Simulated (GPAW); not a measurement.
## NbW in GPAW: convergence with plane-wave cutoff (eV)

Input of the first run (plane-wave cutoff (eV) 200); the others differ in this setting and in those tied to it:

File run.py:

```python
from ase import Atoms
from ase.dft.bandgap import bandgap
from ase.io import write
from ase.units import GPa
from gpaw import GPAW, PW, setup_paths

setup_paths.insert(0, '.')

atoms = Atoms(['Nb', 'W'],
              cell=[[0.0, 2.67934, 2.67934],
                    [2.67934, 0.0, 2.67934],
                    [2.67934, 2.67934, 0.0]],
              scaled_positions=[[0.0, 0.0, 0.0],
                                [0.5, 0.5, 0.5]],
              pbc=True)

calc = GPAW(mode=PW(200),
            xc='PBEsol',
            kpts={'size': (9, 9, 9), 'gamma': True},
            occupations={'name': 'fermi-dirac', 'width': 0.05},
            nbands=26,
            convergence={'density': 1e-05, 'energy': 1e-05},
            maxiter=100,
            txt='gpaw.txt')
atoms.calc = calc
energy = atoms.get_potential_energy()
forces = atoms.get_forces()
stress = atoms.get_stress()
calc.write('gs.gpw')
write('result.traj', atoms)
print(f'Energy: {energy:.6f} eV')
print('Forces (eV/A):')
print(forces.round(4))
print('Stress (GPa):', (stress / GPa).round(3))
print('Fermi level:', round(calc.get_fermi_level(), 4), 'eV')
print(f'Gap: {bandgap(calc)[0]:.4f} eV, direct: {bandgap(calc, direct=True)[0]:.4f} eV')
```

Potentials or basis: PAW data sets generated in the run's folder for this functional, pw.

Launch:

```bash
$ gpaw-setup -f PBEsol Nb W
$ OMP_NUM_THREADS=1 python run.py
```

The cell was built by a generator and needn't be a form met in nature.

Hardware: 1 thread of Arm Neoverse V2, with other jobs on the host.

```tsv
plane-wave cutoff (eV)	energy less the tightest run, at zero smearing (meV/atom)	pressure (GPa)	SCF cycles	CPU time (s)	peak memory (GiB)
200	435.51	-13.44	10	11	0.13
250	202.13	-10.87	10	12	0.13
300	88.04	-8.98	10	13	0.14
350	35.54	-7.68	10	19	0.14
400	13.94	-6.92	10	20	0.15
500	3.02	-6.48	10	19	0.16
600	0.69	-6.40	10	32	0.18
800	0.00	-6.37	10	33	0.2
1000	0.00	-6.37	10	52	0.23
```

Against the tightest run, the energy stays within 1 meV/atom from 600 on; the pressure stays within 0.1 GPa from 600 on. The tightest run that finished is the yardstick and may itself not be fully converged.

Spin-orbit coupling is left out, which matters for the levels of W.
